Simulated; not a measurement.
## Zn₄SeS₃ and its competing phases

Computed with an electronic-structure code, DFT PBE, scalar-relativistic, plane waves, PAW. All cells share a 420 eV cutoff and Γ-centred k meshes spaced at most about 0.3 Å⁻¹ (2π included). No spin polarisation.

Energies over the elements count from the elements' standard structures at the same level, with no fitted energy shifts.

These are static total energies at zero pressure. The reference forms of S and Se are held partly by dispersion forces, which this level lacks.

The competitors are the elements and 6 reference phases of this chemical system (from databases or known types: Zn2SeS, ZnS, ZnS2, ZnS3, ZnSe, ZnSe2), relaxed at the same level; other known phases may be missing.

The candidate was reached from: Se and S ordered on wurtzite sites.

```cif
data_structure
_symmetry_space_group_name_H-M 'P3m1'
_symmetry_Int_Tables_number 156
_cell_length_a 3.8952
_cell_length_b 3.8952
_cell_length_c 12.7872
_cell_angle_alpha 90.000
_cell_angle_beta 90.000
_cell_angle_gamma 120.000
_cell_volume 168.02
loop_
_atom_site_label
_atom_site_type_symbol
_atom_site_symmetry_multiplicity
_atom_site_Wyckoff_symbol
_atom_site_fract_x
_atom_site_fract_y
_atom_site_fract_z
_atom_site_occupancy
Zn1 Zn 1 c 0.66667 0.33333 0.00004 1
Zn2 Zn 1 c 0.66667 0.33333 0.51132 1
Zn3 Zn 1 a 0.00000 0.00000 0.24436 1
Zn4 Zn 1 a 0.00000 0.00000 0.75522 1
Se1 Se 1 a 0.00000 0.00000 0.43853 1
S1 S 1 c 0.66667 0.33333 0.18499 1
S2 S 1 c 0.66667 0.33333 0.69539 1
S3 S 1 a 0.00000 0.00000 0.94014 1
```

Problem. Is it stable, and against what?

Solution. Not stable. Its formation energy is -0.783 eV/atom. The lowest competing mixture at this composition is this:

```json
{"phase": "ZnS", "space group": "F-43m (No. 216)", "source": "COD", "share of atoms": "0.7500", "ΔE_f (eV/atom)": "-0.822"}
{"phase": "ZnSe", "space group": "F-43m (No. 216)", "source": "Materials Project", "share of atoms": "0.2500", "ΔE_f (eV/atom)": "-0.713"}
```

The mixture lies at -0.795 eV/atom, and the candidate lies 12 meV/atom above it. The candidate matches no cell in the subsets of the Crystallography Open Database and the Materials Project at hand. Such a margin is small enough for a metastable phase. Checks: no imaginary mode on a 2×2×1 q mesh.
